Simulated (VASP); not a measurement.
**A slab model of Ga2O3 (0001), 6 units**

How does Ga2O3 (0001), 6 units behave as a surface?

Calculated with VASP 6.6.1; PBE; plane waves and PAW (Ga, O).

This is a report of a sequence of runs, with most program output left out.

## 1. The structure

The cell holds 30 atoms: 12 Ga and 18 O. Its edges and angles: a = 4.980 Å, b = 4.980 Å, c = 30.848 Å, α = 90.0°, β = 90.0°, γ = 120.0°. It derives from Ga2O3 (corundum Ga2O3). Vacuum lies along c.

## 2. Relaxing the slab

All atoms relax at the fixed cell.

INCAR

```
SYSTEM = Ga2O3
PREC = Normal
ENCUT = 400
EDIFF = 1E-05
NELM = 120
ISMEAR = 0
SIGMA = 0.05
LREAL = Auto
ALGO = Fast
GGA = PE
NBANDS = 96
LORBIT = 11
LWAVE = .FALSE.
LCHARG = .FALSE.
KPAR = 4
IBRION = 2
NSW = 40
ISIF = 2
EDIFFG = -0.03
POTIM = 0.4
MAXMIX = 40
IDIPOL = 3
LDIPOL = .TRUE.
DIPOL = 0.5 0.5 0.5
```

POSCAR

```
Ga2O3
1.0
    4.9800000000      0.0000000000      0.0000000000
   -2.4900000000      4.3128065100      0.0000000000
    0.0000000000      0.0000000000     30.8480333333
Ga O
12 18
Direct
    0.6666666700      0.3333333300      0.2917527968
    0.3333333300      0.6666666700      0.3454471976
    0.0000000000      0.0000000000      0.3643127979
    0.6666666700      0.3333333300      0.4180071987
    0.3333333300      0.6666666700      0.4368727990
    0.0000000000      0.0000000000      0.4905671999
    0.6666666700      0.3333333300      0.5094328001
    0.3333333300      0.6666666700      0.5631272010
    0.0000000000      0.0000000000      0.5819928013
    0.6666666700      0.3333333300      0.6356872021
    0.3333333300      0.6666666700      0.6545528024
    0.0000000000      0.0000000000      0.7082472032
    0.3050000000      0.0000000000      0.3185999972
    0.0000000000      0.3050000000      0.3185999972
    0.6950000000      0.6950000000      0.3185999972
    0.0283333300      0.6666666700      0.3911599983
    0.3333333300      0.3616666700      0.3911599983
    0.6383333300      0.9716666700      0.3911599983
    0.9716666700      0.3333333300      0.4637199994
    0.6666666700      0.6383333300      0.4637199994
    0.3616666700      0.0283333300      0.4637199994
    0.6950000000      0.0000000000      0.5362800006
    0.0000000000      0.6950000000      0.5362800006
    0.3050000000      0.3050000000      0.5362800006
    0.6383333300      0.6666666700      0.6088400017
    0.3333333300      0.9716666700      0.6088400017
    0.0283333300      0.3616666700      0.6088400017
    0.3616666700      0.3333333300      0.6814000028
    0.6666666700      0.0283333300      0.6814000028
    0.9716666700      0.6383333300      0.6814000028
```

KPOINTS

```
Automatic mesh
0
Gamma
6 6 1
0 0 0
```

Potentials, in the order of the species: Ga and O (PBE family, release 64).

On the command line:

```
$ mpirun -np 4 vasp_std
```

Elapsed: 13 min, on 4 MPI ranks of Intel Xeon Platinum 8488C (Sapphire Rapids), shared host; peak memory 2 GiB.

The gap is read on the k-mesh alone, so it is an upper bound where the band edges lie off the mesh. The data set Ga keeps the semicore shell frozen, which is cheaper and a little less accurate. The run keeps the 6 symmetry operations of its start, so it cannot find a distortion of lower symmetry.

The steps of the relaxation (22 of 37):

| step | energy less that of the first step (eV) | largest force (eV/Å) |
| --- | --- | --- |
| 1 | 0.0000 | 4.4091 |
| 3 | -1.6760 | 1.8262 |
| 4 | -2.5095 | 0.9329 |
| 6 | -2.9876 | 0.7507 |
| 8 | -3.1012 | 0.2436 |
| 10 | -3.1173 | 0.2125 |
| 11 | -3.1234 | 0.3436 |
| 13 | -3.1413 | 0.1798 |
| 15 | -3.1495 | 0.1312 |
| 16 | -3.1543 | 0.1939 |
| 18 | -3.1552 | 0.2488 |
| 20 | -3.1639 | 0.1308 |
| 22 | -3.1704 | 0.0905 |
| 23 | -3.1716 | 0.1120 |
| 25 | -3.1743 | 0.1111 |
| 27 | -3.1761 | 0.0591 |
| 28 | -3.1765 | 0.0976 |
| 30 | -3.1773 | 0.0618 |
| 32 | -3.1780 | 0.0662 |
| 34 | -3.1786 | 0.0664 |
| 35 | -3.1787 | 0.0712 |
| 37 | -3.1788 | 0.0251 |

The atoms that moved most (Å):

| atom | dx | dy | dz | length |
| --- | --- | --- | --- | --- |
| Ga12 | 0.000 | 0.000 | -0.497 | 0.497 |
| Ga1 | 0.000 | 0.000 | 0.497 | 0.497 |
| Ga10 | 0.000 | 0.000 | 0.327 | 0.327 |
| Ga3 | 0.000 | 0.000 | -0.327 | 0.327 |
| O15 | -0.083 | 0.037 | -0.216 | 0.234 |
| O30 | 0.083 | -0.037 | 0.216 | 0.234 |
| O14 | 0.074 | 0.053 | -0.216 | 0.234 |
| O29 | -0.074 | -0.053 | 0.216 | 0.234 |

The relaxed structure:

```cif
data_structure
_symmetry_space_group_name_H-M 'P 1'
_symmetry_Int_Tables_number 1
_cell_length_a 4.9800
_cell_length_b 4.9800
_cell_length_c 30.8480
_cell_angle_alpha 90.000
_cell_angle_beta 90.000
_cell_angle_gamma 120.000
_cell_volume 662.55
loop_
_atom_site_label
_atom_site_type_symbol
_atom_site_fract_x
_atom_site_fract_y
_atom_site_fract_z
_atom_site_occupancy
Ga1 Ga 0.66667 0.33333 0.30785 1
Ga2 Ga 0.33333 0.66667 0.34292 1
Ga3 Ga 0.00000 0.00000 0.35370 1
Ga4 Ga 0.66667 0.33333 0.41702 1
Ga5 Ga 0.33333 0.66667 0.43365 1
Ga6 Ga 0.00000 0.00000 0.49032 1
Ga7 Ga 0.66667 0.33333 0.50968 1
Ga8 Ga 0.33333 0.66667 0.56635 1
Ga9 Ga 0.00000 0.00000 0.58298 1
Ga10 Ga 0.66667 0.33333 0.64630 1
Ga11 Ga 0.33333 0.66667 0.65708 1
Ga12 Ga 0.00000 0.00000 0.69215 1
O13 O 0.29637 0.97900 0.31160 1
O14 O 0.02100 0.31737 0.31160 1
O15 O 0.68263 0.70363 0.31160 1
O16 O 0.02512 0.66859 0.38731 1
O17 O 0.33141 0.35653 0.38731 1
O18 O 0.64347 0.97488 0.38731 1
O19 O 0.97042 0.33559 0.46271 1
O20 O 0.66441 0.63482 0.46271 1
O21 O 0.36518 0.02958 0.46271 1
O22 O 0.69625 0.99774 0.53729 1
O23 O 0.00226 0.69851 0.53729 1
O24 O 0.30149 0.30375 0.53729 1
O25 O 0.64155 0.66475 0.61269 1
O26 O 0.33525 0.97680 0.61269 1
O27 O 0.02320 0.35845 0.61269 1
O28 O 0.37030 0.35433 0.68840 1
O29 O 0.64567 0.01596 0.68840 1
O30 O 0.98404 0.62970 0.68840 1
```

Numbers from this step:

```
electronic cycles                               : 244
electrons                                       : 144
free energy (TOTEN)                             : -177.1991 eV
Fermi energy                                    : -2.447 eV
labelled metallic, from the levels on this mesh : no
dipole moment                                   : 0, 0, 0 e·Å
gap on the k-mesh                               : 2.575 eV
least direct gap on the k-mesh                  : 2.575 eV
```

The run ended after 37 ionic steps, 3.179 eV below its first step, once the forces on the free atoms met EDIFFG = -0.03.

Only the dipole across the slab is computed (IDIPOL = 3); zeros along the plane are no results.

## 3. Vacuum level and density of states

A static run writes the electrostatic potential without exchange and correlation (LVHAR), which is flat in the vacuum and gives the level to count from. The dipole correction cancels the field that unlike faces would set up across the vacuum.

INCAR

```
SYSTEM = Ga2O3
PREC = Normal
ENCUT = 400
EDIFF = 1E-06
NELM = 120
ISMEAR = 0
SIGMA = 0.05
LREAL = Auto
ALGO = Fast
GGA = PE
NBANDS = 96
LORBIT = 11
LWAVE = .FALSE.
LCHARG = .TRUE.
IDIPOL = 3
LDIPOL = .TRUE.
DIPOL = 0.5 0.5 0.5
LVHAR = .TRUE.
LVACPOTAV = .TRUE.
LELF = .TRUE.
NEDOS = 1500
```

POSCAR

```
Ga2O3
1.0
    4.9800000000      0.0000000000      0.0000000000
   -2.4900000000      4.3128065100      0.0000000000
    0.0000000000      0.0000000000     30.8480333333
Ga O
12 18
Direct
    0.6666666700      0.3333333300      0.3078514223
    0.3333333300      0.6666666700      0.3429175583
    0.0000000000      0.0000000000      0.3536990436
    0.6666666700      0.3333333300      0.4170249746
    0.3333333300      0.6666666700      0.4336515046
    0.0000000000      0.0000000000      0.4903248235
    0.6666666700      0.3333333300      0.5096751765
    0.3333333300      0.6666666700      0.5663484954
    0.0000000000      0.0000000000      0.5829750254
    0.6666666700      0.3333333300      0.6463009564
    0.3333333300      0.6666666700      0.6570824417
    0.0000000000      0.0000000000      0.6921485777
    0.2963692930      0.9790005232      0.3115982600
    0.0209994768      0.3173687698      0.3115982600
    0.6826312302      0.7036307070      0.3115982600
    0.0251174928      0.6685875247      0.3873125774
    0.3314124753      0.3565299781      0.3873125774
    0.6434700219      0.9748825072      0.3873125774
    0.9704184104      0.3355949288      0.4627067720
    0.6644050712      0.6348234717      0.4627067720
    0.3651765283      0.0295815896      0.4627067720
    0.6962482596      0.9977384012      0.5372932280
    0.0022615988      0.6985098583      0.5372932280
    0.3014901417      0.3037517404      0.5372932280
    0.6415491672      0.6647458153      0.6126874226
    0.3352541847      0.9768033619      0.6126874226
    0.0231966381      0.3584508328      0.6126874226
    0.3702973770      0.3543328068      0.6884017400
    0.6456671932      0.0159645602      0.6884017400
    0.9840354398      0.6297026230      0.6884017400
```

KPOINTS is that of step 2.

On the command line:

```
$ mpirun -np 4 vasp_std
```

The job ended after 2.3 min (4 MPI ranks; peak memory 0.83 GiB; 6.6 min of CPU time).

Numbers from this step:

```
electronic cycles                                 : 23
Fermi energy                                      : -2.485 eV
vacuum levels                                     : 3.919, 3.919 eV
ionisation potentials of the upper and lower face : 6.622, 6.622 eV
electron affinities of the upper and lower face   : 4.047, 4.047 eV
gap on the k-mesh                                 : 2.576 eV
least direct gap on the k-mesh                    : 2.576 eV
```

The density of states has structure finer than the step of the table below, so its rows give means over 0.5 eV, whole bins alone (the curve runs from -12.0 to 10.5 eV). Peaks (eV: height): total -3.70: 24.4, -1.55: 24.8, -1.03: 31.6, -0.60: 42.4; Ga s -6.28: 5.88, 6.12: 5.50, 6.89: 5.05, 7.07: 5.09; Ga p -3.96: 3.88, -3.70: 4.85, -2.67: 3.35, -2.15: 3.75; Ga d -3.70: 0.755, -1.55: 1.22, -0.60: 3.14, 4.74: 0.898; O s 5.60: 0.788, 6.12: 1.06, 6.89: 0.815, 8.70: 0.728.

Means over bins of 0.086 eV. Density of states against energy, zero at the valence-band top; means over each step; values in states/eV/cell:

| energy (eV) | total | Ga s | Ga p | Ga d | O s | O p |
| --- | --- | --- | --- | --- | --- | --- |
| -8.0 | 0 | 0 | 0 | 0 | 0 | 0 |
| -7.5 | 0.0123 | 0.00610 | 9.5e-5 | 1.8e-4 | 1.3e-4 | 0.00434 |
| -7.0 | 1.73 | 0.788 | 0.0490 | 0.0312 | 0.0244 | 0.630 |
| -6.5 | 7.18 | 2.74 | 0.472 | 0.138 | 0.134 | 2.73 |
| -6.0 | 12.3 | 4.23 | 1.06 | 0.282 | 0.292 | 4.84 |
| -5.5 | 11.6 | 3.55 | 1.15 | 0.319 | 0.385 | 4.73 |
| -5.0 | 6.51 | 1.64 | 0.767 | 0.196 | 0.282 | 2.74 |
| -4.5 | 9.22 | 1.05 | 1.87 | 0.244 | 0.277 | 4.28 |
| -4.0 | 14.4 | 0.824 | 2.95 | 0.402 | 0.336 | 7.05 |
| -3.5 | 13.5 | 0.619 | 2.61 | 0.431 | 0.273 | 6.93 |
| -3.0 | 13.7 | 0.609 | 2.55 | 0.465 | 0.232 | 7.48 |
| -2.5 | 15.5 | 0.498 | 2.73 | 0.542 | 0.182 | 9.01 |
| -2.0 | 17.6 | 0.365 | 2.58 | 0.770 | 0.196 | 10.8 |
| -1.5 | 21.0 | 0.258 | 2.38 | 1.08 | 0.162 | 13.6 |
| -1.0 | 27.4 | 0.198 | 1.79 | 1.69 | 0.145 | 18.7 |
| -0.5 | 35.2 | 0.144 | 1.05 | 2.31 | 0.109 | 25.4 |
| 0.0 | 9.37 | 0.0149 | 0.224 | 0.634 | 0.0353 | 6.97 |
| 0.5 | 0 | 0 | 0 | 0 | 0 | 0 |
| 1.0 | 0 | 0 | 0 | 0 | 0 | 0 |
| 1.5 | 0 | 0 | 0 | 0 | 0 | 0 |
| 2.0 | 0 | 0 | 0 | 0 | 0 | 0 |
| 2.5 | 0.111 | 0.0454 | 0.00184 | 0.00173 | 0.0259 | 0.00596 |
| 3.0 | 0.397 | 0.127 | 0.0174 | 0.00938 | 0.0698 | 0.0637 |
| 3.5 | 1.03 | 0.289 | 0.0568 | 0.0330 | 0.152 | 0.194 |
| 4.0 | 1.28 | 0.302 | 0.107 | 0.0531 | 0.142 | 0.286 |
| 4.5 | 4.35 | 0.856 | 0.548 | 0.241 | 0.311 | 0.964 |
| 5.0 | 3.11 | 0.675 | 0.404 | 0.144 | 0.248 | 0.730 |
| 5.5 | 2.97 | 0.782 | 0.337 | 0.0564 | 0.318 | 0.827 |
| 6.0 | 7.75 | 2.54 | 0.955 | 0.163 | 0.514 | 1.90 |
| 6.5 | 11.8 | 3.30 | 1.47 | 0.291 | 0.563 | 2.83 |
| 7.0 | 13.9 | 4.01 | 1.36 | 0.297 | 0.617 | 3.31 |
| 7.5 | 9.29 | 2.39 | 0.687 | 0.171 | 0.340 | 2.04 |
| 8.0 | 7.66 | 1.36 | 0.397 | 0.122 | 0.178 | 1.29 |
| 8.5 | 8.30 | 0.879 | 1.36 | 0.243 | 0.391 | 1.18 |
| 9.0 | 7.91 | 0.377 | 2.23 | 0.276 | 0.518 | 0.911 |
| 9.5 | 7.40 | 0.344 | 2.20 | 0.318 | 0.450 | 1.02 |
| 10.0 | 6.04 | 0.342 | 1.70 | 0.324 | 0.299 | 1.05 |

The planar average of the electrostatic potential oscillates, so the rows of the table below give means over windows of 2.12 Å about each position, cut where the curve ends. Its maxima inside the range that stand out by 2 % of the span (Å: eV): 10.8: -0.468, 12.9: -0.0242, 15.8: -0.103, 17.9: -0.0242, 20.1: -0.468. Its minima: 9.8: -7.73, 12.0: -5.84, 14.3: -6.83, 16.6: -6.83, 18.9: -5.84, 21.0: -7.73.

Zero at the Fermi level. The planar average of the electrostatic potential by height; means over each step:

| height (Å) | planar average of the electrostatic potential (eV) |
| --- | --- |
| 1.06 | 6.40 |
| 3.18 | 6.40 |
| 5.30 | 6.40 |
| 7.42 | 6.27 |
| 9.54 | -2.14 |
| 11.66 | -2.58 |
| 13.78 | -2.61 |
| 15.90 | -2.44 |
| 18.02 | -1.94 |
| 20.14 | -3.11 |
| 22.26 | 2.77 |
| 24.38 | 6.40 |
| 26.50 | 6.40 |
| 28.62 | 6.40 |
| 30.74 | 6.40 |

Density of states in the PAW spheres, an atom over height of the layer and energy from the Fermi level.

Ten even steps from '0' (0.00 states/eV) to '9' (1.63 states/eV), each cell a mean:
```
000000000000000000
000000000000000000
151050030030050151
182192181181291281
161261161161162161
241141151151141142
241131141141131142
241231131131132142
231121131131121132
132221121121122231
111121121121121111
122232232232232221
121122121121221121
111111111111111111
111111111111111111
312211111111112213
213212111111212312
112213312213312211
001213323323312100
000000001100000000
000000000000000000
000000000000000000
```
Columns: height of the layer (Å) from 9.5 to 21.4 (not evenly spaced); rows upwards: energy from the Fermi level (eV) from -7.9 to 0.5.

Valence density in the ca plane at fractional y = 0.000, with atoms of Ga and O within 0.2 Å of it. It is the smooth field of the valence electrons, not physical close to the nuclei.

Ten steps, logarithmic in the rise over the least value, from '0' (0.0 e/Å³) to '9' (7.0 e/Å³), each cell a mean:
```
00000000000000000000012221122210011221123332
00000000000000000000112222234321011222234554
00000000000000000000012222356652111222347885
00000000000000000000011112479974211111258996
00000000000000000000011112479974211111247986
00000000000000000000122222357763223332235664
00000000000000000001245432234432246653222332
00000000000000000001468753112222358985211111
00000000000000000002589963211111368985211111
00000000000000000002489863211111247874211111
00000000000000000001356643222111124543222222
00000000000000000000123332222210012332222222
00000000000000000000012220012110011220122222
```
Columns run along c (16.0 Å, from fractional 0.05 to 0.57 of the cell), rows up along a (5.0 Å). Atoms in or near the plane, at fractional coordinates: Ga at (0.35, 0.00), Ga at (0.49, 0.00), O at (0.31, 0.30), O at (0.39, 0.64), O at (0.46, 0.37), O at (0.54, 0.70).

Electrostatic potential energy in the ca plane at fractional y = 0.000, with atoms of Ga and O within 0.2 Å of it. With pseudopotentials it is smooth inside the atoms' cores, unlike the true potential.

Ten even steps from '0' (-44 eV) to '9' (5 eV), each cell a mean:
```
99999999999999999999999759976899998679957875
99999999999999999999999865657899999756568886
99999999999999999999999987776689999877785237
99999999999999999999999998850059999999981006
99999999999999999999999999950038999999983017
99999999999999999999999889974378889999998678
99999999999999999999988889998888887679999999
99999999999999999999962489999998871028999999
99999999999999999999820069999999971018999999
99999999999999999999930178889999985358889999
99999999999999999999986776568999998765678997
99999999999999999999999757866899998668757885
99999999999999999999999769985899998589966875
```
Columns run along c (16.0 Å, from fractional 0.05 to 0.57 of the cell; values clipped at the 3rd and 97th percentile), rows up along a (5.0 Å). Atoms in or near the plane, at fractional coordinates: Ga at (0.35, 0.00), Ga at (0.49, 0.00), O at (0.31, 0.30), O at (0.39, 0.64), O at (0.46, 0.37), O at (0.54, 0.70).

ELF in the ca plane at fractional y = 0.000, with atoms of Ga and O within 0.2 Å of it. It is the smooth field of the valence electrons, not physical close to the nuclei.

Ten even steps from '0' (0.00) to '9' (0.82), each cell a mean:
```
00000000000000000000001344455422233344442224
00000000000000000000000134577751002344567876
00000000000000000010000012599984001122489999
00000000000000000010000002798896100000499589
00000000000000000000010002896796101100389799
00000000000000000023233211699984124531158986
00000000000000000034678741268741268995113541
00000000000000000037899973012201498798200110
00000000000000000068985884000001598698300000
00000000000000000167998994110000389996200010
00000000000000000036899985321100158985311001
00000000000000000000234565443110134565431113
00000000000000000001210244442253344554442124
```
Columns run along c (16.0 Å, from fractional 0.05 to 0.57 of the cell), rows up along a (5.0 Å). Atoms in or near the plane, at fractional coordinates: Ga at (0.35, 0.00), Ga at (0.49, 0.00), O at (0.31, 0.30), O at (0.39, 0.64), O at (0.46, 0.37), O at (0.54, 0.70).

The density of states holds every band computed, so its fall toward the upper end of the range is no gap.

The map of layer states is cut here 0.5 eV above the Fermi level, so it leaves out the states above that.

The vacuum level lies 6.62 eV above the highest filled level at the upper face; both faces agree, as the slab has next to no dipole.

The program found no field-free point at its default tolerance, and its printed vacuum level lies off the flat part of the planar average, by -0.03 eV at the upper face; the levels here are read from the flat part.

## 4. The slab in a field, field -0.1

A field across the slab, with the atoms held, gives the electronic response: the dipole changes linearly with the field, and the energy has a linear term from the slab's own dipole and a quadratic one from its polarisability.

INCAR: that of step 3 with these lines changed.

```diff
@@ -13,3 +13,4 @@
 LWAVE = .FALSE.
-LCHARG = .TRUE.
+LCHARG = .FALSE.
+KPAR = 4
 IDIPOL = 3
@@ -17,5 +18,3 @@
 DIPOL = 0.5 0.5 0.5
+EFIELD = -0.1
 LVHAR = .TRUE.
-LVACPOTAV = .TRUE.
-LELF = .TRUE.
-NEDOS = 1500
```

POSCAR is that of step 3.

KPOINTS is that of step 3.

On the command line:

```
$ mpirun -np 4 vasp_std
```

Elapsed: 2.2 min, on 4 MPI ranks; peak memory 1.7 GiB; 6.3 min of CPU time.

Numbers from this step:

- electronic cycles: 24
- free energy (TOTEN): -177.2060 eV
- Fermi energy: -2.300 eV
- dipole moment: 0, 0, -0.1287 e·Å
- gap on the k-mesh: 2.437 eV
- least direct gap on the k-mesh: 2.437 eV

The planar average of the electrostatic potential oscillates, so the rows of the table below give means over windows of 1 Å about each position, cut where the curve ends. Its maxima inside the range that stand out by 2 % of the span (Å: eV): 7.3: 5.93, 10.8: -0.760, 12.9: -0.271, 15.8: -0.275, 18.0: -0.147, 20.1: -0.546, 30.5: 7.18. Its minima: 0.4: 5.26, 9.8: -8.04, 12.0: -6.11, 14.3: -7.04, 16.6: -6.99, 18.9: -5.94, 21.0: -7.79.

Zero at the Fermi level. Planar average of the electrostatic potential against height; means over each step:

| height (Å) | planar average of the electrostatic potential (eV) |
| --- | --- |
| 0 | 5.53 |
| 1 | 5.32 |
| 2 | 5.42 |
| 3 | 5.52 |
| 4 | 5.62 |
| 5 | 5.72 |
| 6 | 5.82 |
| 7 | 5.91 |
| 8 | 5.72 |
| 9 | 0.541 |
| 10 | -5.71 |
| 11 | -1.28 |
| 12 | -4.75 |
| 13 | -0.423 |
| 14 | -4.50 |
| 15 | -1.55 |
| 16 | -2.43 |
| 17 | -3.52 |
| 18 | -0.584 |
| 19 | -4.59 |
| 20 | -1.08 |
| 21 | -5.88 |
| 22 | 2.44 |
| 23 | 6.27 |
| 24 | 6.53 |
| 25 | 6.63 |
| 26 | 6.73 |
| 27 | 6.84 |
| 28 | 6.94 |
| 29 | 7.04 |
| 30 | 7.13 |

(Part 1 of 2 ends here.)

[Lines on the potential files, build, host, timing and source positions are cut from VASP's logs without a mark.]

[Logs are printed without paths, hosts, clocks, repeated set-up lines and the standing remarks that a program may print on its own settings, such as how far it seeks lower states.]

[Hosts, paths, dates, database ids (printed as entryN), source tags and the programs' standing remarks are cut or masked in the printed files.]

[In band tables of VASP the shares of atoms and orbitals are scaled to a sum of 1 inside the atoms' spheres.]

[Runs that stopped without an error message from VASP are left out.]

[VASP counts the dipole in electrons times Å, so a positive number points the physical dipole along −c.]
